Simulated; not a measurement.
K₂S built on the antifluorite prototype, relaxed with r2SCAN, was run in a plane-wave code under altered settings. All numbers are computed, without spin polarisation but where a row says otherwise.

```yaml
crystal:
  lattice:
    - [0.00000, 3.70276, 3.70276]
    - [3.70276, 0.00000, 3.70276]
    - [3.70276, 3.70276, 0.00000]
  atoms:
    - { symbol: S, position: [0.00000, 0.00000, 0.00000] }
    - { symbol: K, position: [0.25000, 0.25000, 0.25000] }
    - { symbol: K, position: [0.75000, 0.75000, 0.75000] }
```

The base run's other keys:
```yaml
kpoints:
  mp_grid: { grid: [4, 4, 4] }
hamiltonian:
  xc: hse06
scf:
  occupations: { method: fixed }
  n_extra_bands: 4
```

It takes 11 iterations with 1989 plane waves at 420 eV and 8 k points, and leaves a mean stress of +0.14 GPa. The gap over this mesh is 3.309 eV.

Outcomes, with energy and stress as changes against the base:
```csv
setting,outcome,ΔF (meV/atom),Δ mean stress (GPa),gap on the mesh (eV),iterations
hamiltonian.xc: hf,converged,–,+1.9,8.997,20
"PBE hybrid, exx coeff -0.2, omega 0.2078 1/Å",refused,–,–,–,–
"PBE hybrid, exx coeff 0.2, omega 0.5 1/Å",converged,–,+0.1,2.722,11
hamiltonian.xc: pbe0,converged,–,0.0,4.008,12
accuracy: high,converged,0.0,0.0,3.309,11
"kpoints.mp_grid.grid: [1, 1, 8]","converged, warned",-0.2,-2.3,3.451,14
```
A dash marks a value that wasn't obtained or can't be compared. Stress is positive in compression. Its mean hides that meshes of lower symmetry stress the axes unequally.

- hamiltonian.xc: hf. The mean stress moves by +1.9 GPa and the gap on the mesh by +5.687 eV (to 8.997). It's another functional on the same cell, so totals aren't comparable.
- PBE hybrid, exx coeff -0.2, omega 0.2078 1/Å. It is rejected at once. Error: invalid value for `hamiltonian.xc.exx.coeff`: must be finite and in (0, 1]; got -0.2
- PBE hybrid, exx coeff 0.2, omega 0.5 1/Å. That is 20 % exact exchange, screened with ω = 0.5 1/Å, against HSE06's 25 % screened at 0.208 1/Å. The mean stress moves by +0.1 GPa and the gap on the mesh by -0.587 eV (to 2.722). Totals of different functionals aren't comparable.
- hamiltonian.xc: pbe0. The mean stress moves by 0.0 GPa and the gap on the mesh by +0.699 eV (to 4.008). It's another functional on the same cell, so totals aren't comparable.
- kpoints.mp_grid.grid: [1, 1, 8]. The free energy moves by -0.2 meV an atom, the mean stress by -2.3 GPa and the gap on the mesh by +0.142 eV (to 3.451). The mesh breaks the crystal's symmetry, so the stress, and any force that symmetry no longer fixes, lose it too. The mesh is too coarse. Warned: symmetry narrowed by mesh.

Within 1 meV an atom, 0.1 GPa and 0.005 eV of the base stay: accuracy: high.

The stress of a hybrid is loosely converged in these runs.

The meshes of the hybrids are coarse, so their gaps aren't converged to the digits shown.

Timing: 6 of the runs behind this (inputs of 3 atoms) took 2.8 to 8.5 s of wall time each (median 6.1 s), on 4 threads (processor not recorded). Among them: HSE06 single point, 6.1 s. Launch command: `dft run input.yaml --threads 4 --pin off --max-ram 3686MiB --backend cpu --events-out ev --progress --plain --runs-dir out`. The program was a development build.
